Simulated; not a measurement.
# Structure search for ScAs4

Computed with DFT PBE, scalar-relativistic, plane waves, PAW. All cells share a 420 eV cutoff and Γ-centred k meshes spaced at most about 0.3 Å⁻¹ (about 0.25 or finer for metals, 2π included). No spin polarisation.

The zero of energy is the elements' standard structures at the same level; no fitted shifts are applied.

All energies are static (0 K, no zero-point motion). Larger cells and other orderings weren't all tried, so the list isn't exhaustive. The reference form of As is held partly by dispersion forces, which this level lacks.

Invented guesses were relaxed alike, and ends that match in structure were merged. ΔE counts from the first row. Coordination counts As atoms around Sc (those within 1.25 times the shortest such distance or 1.15 times the sum of covalent radii, 1.27 where that leaves under three). The ends were matched against large subsets of the Crystallography Open Database and the Materials Project, so a missing match doesn't prove that a structure is unreported.

| # | reached from | type and space group | atoms | Å³/atom | coordination | ΔE (meV/atom) | gap on mesh (eV) | in databases |
| --- | --- | --- | --- | --- | --- | --- | --- | --- |
| 1 | VAu4 type (I4/m) | I4/m (No. 87) | 5 | 20.0 | Sc 12 | 0 | 0.00 | no match |
| 2 | random cell | Cmmm (No. 65) | 5 | 21.6 | Sc 8 | 116 | 0.00 | no match |
| 3 | random cell | P6/mmm (No. 191) | 5 | 27.6 | Sc 8 | 468 | 0.00 | no match |
| 4 | random cell | I4/mmm (No. 139) | 5 | 23.6 | Sc 4 | 539 | 0.00 | no match |

The lowest: Space group I4/m (No. 87), tetragonal, a = 7.411 Å, c = 3.649 Å. Sc is surrounded by 12 As at 3.01–3.08 Å and 2 Sc at 3.65 Å; As is surrounded by 2 As at 2.52 Å and 3 Sc at 3.01–3.08 Å. Its energy over the elements is −0.33 eV/atom. It lies below the elements, which doesn't yet make it stable against other compounds or structures. An observed structure of this formula, if there is one, may be missing.

```
Sc As
1.0
    -3.70544    3.70544    1.82437
     3.70544   -3.70544    1.82437
     3.70544    3.70544   -1.82437
Sc As
1 4
Direct
  0.00000 0.00000 0.00000
  0.64463 0.19801 0.84264
  0.35537 0.80199 0.15736
  0.19801 0.35537 0.55338
  0.80199 0.64463 0.44662
```

The second: Space group Cmmm (No. 65), orthorhombic, a = 5.221 Å, b = 5.364 Å, c = 7.724 Å. Sc is surrounded by 8 As at 2.91–2.97 Å; As on a site of symmetry mm2 has 1 As at 2.57 Å, 2 As at 2.85 Å and 4 Sc at 2.91–2.97 Å; As on a site of symmetry m2m is surrounded by 1 As at 2.43 Å, 2 As at 2.62 Å and 3 As at 2.85–2.93 Å. Counting As atoms around Sc, the first has Sc 12 and the second has Sc 8. The first holds As–As chains (shortest 2.52 Å); the second holds As–As nets (shortest 2.43 Å). Cells relaxed within their symmetry can be saddle points. Some types were kept out of the candidates beforehand, so the set may lack a known form.
